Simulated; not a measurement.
5 guesses for BiTe5 and where they end

Level of theory: DFT PBE, scalar-relativistic, plane waves, PAW. All cells share a 420 eV cutoff and Γ-centred k meshes spaced at most about 0.3 Å⁻¹ (about 0.25 or finer for metals, 2π included). No spin polarisation in the final relaxations.

Each guess was relaxed in cell and atoms at zero pressure, within the symmetry of its start. These are static total energies at zero pressure. Coordination counts Te atoms around Bi (those within 1.25 times the shortest such distance or 1.15 times the sum of covalent radii; a plus sign parts nearer from farther groups; the shortest distance is added where it is long for a bond).

```csv
guess,made from,start group,V start (Å³/atom),end group,V end (Å³/atom),coordination at the end,gap on mesh (eV),E over the lowest end (meV/atom)
1,Hf5Pb type,P4/mmm,36.1,?,?,?,?,?
2,GdNi5 type,P6/mmm,35.0,P6/mmm (CaCu5),32.1,Bi 6+12 from 3.6 Å,0,331
3,Mg5Sn type,P-62m,41.0,P-62m,31.8,Bi 6+6,0,0
4,random cell,P4/mmm,37.2,P4/mmm,52.1,Bi 2,0,306
5,ZrCu5 type,F-43m,34.1,F-43m,30.4,Bi 16 from 3.7 Å,0,367
```

Guess 1 as it starts:

```cif
data_structure
_symmetry_space_group_name_H-M 'P 1'
_symmetry_Int_Tables_number 1
_cell_length_a 3.7101
_cell_length_b 3.7101
_cell_length_c 15.7160
_cell_angle_alpha 90.000
_cell_angle_beta 90.000
_cell_angle_gamma 90.000
_cell_volume 216.33
loop_
_atom_site_label
_atom_site_type_symbol
_atom_site_fract_x
_atom_site_fract_y
_atom_site_fract_z
_atom_site_occupancy
Bi1 Bi 0.50000 0.50000 0.00000 1
Te1 Te 0.50000 0.50000 0.33448 1
Te2 Te 0.50000 0.50000 0.66552 1
Te3 Te 0.00000 0.00000 0.17599 1
Te4 Te 0.00000 0.00000 0.82401 1
Te5 Te 0.00000 0.00000 0.50000 1
```

Question: Fill in the missing row: what does this guess relax into, and where does it rank?

Answer: It ends in Bi and Te ordered on bcc sites, space group P4/mmm (No. 123), with a = 3.902 Å, c = 11.600 Å, 29.4 Å³/atom and no gap. It lies 100 meV/atom over the lowest end, above guess 3 and below guess 4. Counting Te atoms around Bi, this end has Bi 8+2 and the lowest (guess 3) has Bi 6+6.

```
Bi Te
1.0
     3.90195    0.00000    0.00000
     0.00000    3.90195    0.00000
     0.00000    0.00000   11.59993
Bi Te
1 5
Direct
  0.50000 0.50000 0.00000
  0.50000 0.50000 0.34393
  0.50000 0.50000 0.65607
  0.00000 0.00000 0.16195
  0.00000 0.00000 0.83805
  0.00000 0.00000 0.50000
```

The zero of energy is the elements' standard structures at the same level; no fitted shifts are applied.

Question: Is the lowest end bound against the elements?

Answer: No: its formation energy is +0.13 eV/atom. A positive value: parting into the elements would lower its energy.

Weakly bound directions are ill-defined at this level, which has no dispersion term (P4/mmm at 52.1 Å³/atom), and this can change margins and order among such cells. Spin–orbit coupling, which can matter for Bi and Te, is left out. In P-62m, P4/mmm at 29.4 Å³/atom, P4/mmm at 52.1 Å³/atom, P6/mmm, F-43m an odd number of electrons in the primitive cell allows no gap without spin; a larger cell or a magnetic state could open one. A magnetic state wasn't ruled out in cells without spin, among them P-62m, P4/mmm at 29.4 Å³/atom, P4/mmm at 52.1 Å³/atom, P6/mmm, F-43m. The reference form of Te is held partly by dispersion forces, which this level lacks. Cells relaxed within their symmetry can be saddle points. A lower structure may well exist outside this small set. Some candidate types were left out of the draw beforehand, so a known form may be missing.

Timing: 5 of the runs behind this (PBE cell relaxation; inputs of 6 atoms) took 29 s to 2.5 min of wall time each (median 1.9 min), on one thread of Intel Xeon 6975P-C (Granite Rapids). Launch command: `dft run input.yaml --threads 1 --pin off --max-ram 2560MiB --backend cpu --events-out ev --progress --plain --runs-dir out`. The hosts were shared, and the program was a development build.
